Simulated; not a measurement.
HfS2, CdI2 type, relaxed with r2SCAN+rVV10, was run under altered settings. All numbers are computed, without spin polarisation but where a row says otherwise.

```
Hf S
1.0
     3.63030    0.00000    0.00000
    -1.81515    3.14393    0.00000
     0.00000    0.00000    5.87836
Hf S
1 2
Cartesian
  0.0000 0.0000 0.0000
  0.0000 2.0960 1.4380
  1.8151 1.0480 4.4403
```

The base run's other keys:
```yaml
kpoints:
  mp_grid: { grid: [6, 6, 2] }
hamiltonian:
  xc: hse06
scf:
  occupations: { method: fixed }
  n_extra_bands: 4
```

It takes 19 iterations with 1315 plane waves at 420 eV and 14 k points, and leaves a mean stress of +1.32 GPa. The gap over this mesh is 1.871 eV. It ran on 4 threads of Arm Neoverse V2, on a shared host.

Outcomes, with energy and stress as changes against the base:
```tsv
setting	outcome	ΔF (meV/atom)	Δ mean stress (GPa)	gap on the mesh (eV)	iterations	wall time
PBE hybrid, exx coeff 0.2, omega 0.5 1/Å	converged	–	+0.4	1.342	17	11 s
PBE hybrid, exx coeff 0.35, omega 0.3 1/Å	converged	–	-0.2	1.961	22	13 s
hamiltonian.xc: hiss	refused	–	–	–	–	2.7 s
PBE hybrid, exx coeff 0.4, unscreened	converged	–	-0.6	3.553	24	13 s
scf.eigensolver.kind: dense	converged	0.0	0.0	1.871	19	2 min
```
A dash marks a value that wasn't obtained or can't be compared. Stress is positive in compression. The base took 12 s. The base's mesh is coarse for a hybrid, so its own values aren't converged.

- PBE hybrid, exx coeff 0.2, omega 0.5 1/Å. That is 20 % exact exchange, screened with ω = 0.5 1/Å, against HSE06's 25 % screened at 0.208 1/Å. The mean stress moves by +0.4 GPa and the gap on the mesh by -0.529 eV (to 1.342). Totals of different functionals aren't comparable.
- PBE hybrid, exx coeff 0.35, omega 0.3 1/Å. That is 35 % exact exchange, screened with ω = 0.3 1/Å, against HSE06's 25 % screened at 0.208 1/Å. The mean stress moves by -0.2 GPa and the gap on the mesh by +0.091 eV (to 1.961). Totals of different functionals aren't comparable.
- hamiltonian.xc: hiss. The program doesn't start. Error: inconsistent input (scf.exx.singularity, hamiltonian.xc): left to auto with a screened hybrid — auto would keep the own limit of the kernel of several ranges that all end (none), and with it the interaction's periodic images, which move energies and levels by what the mesh and the cell leave; type `singularity […]
- PBE hybrid, exx coeff 0.4, unscreened. That is 40 % exact exchange, at all ranges, against HSE06's 25 % screened at 0.208 1/Å. The mean stress moves by -0.6 GPa and the gap on the mesh by +1.682 eV (to 3.553). Totals of different functionals aren't comparable.

Within 1 meV an atom, 0.1 GPa and 0.005 eV of the base stay: scf.eigensolver.kind: dense.

Spin-orbit coupling is left out, which matters wherever the heavy atoms make up the band edges.

The stress of a hybrid is loosely converged in these runs.

The meshes of the hybrids are coarse, so their gaps aren't converged to the digits shown.
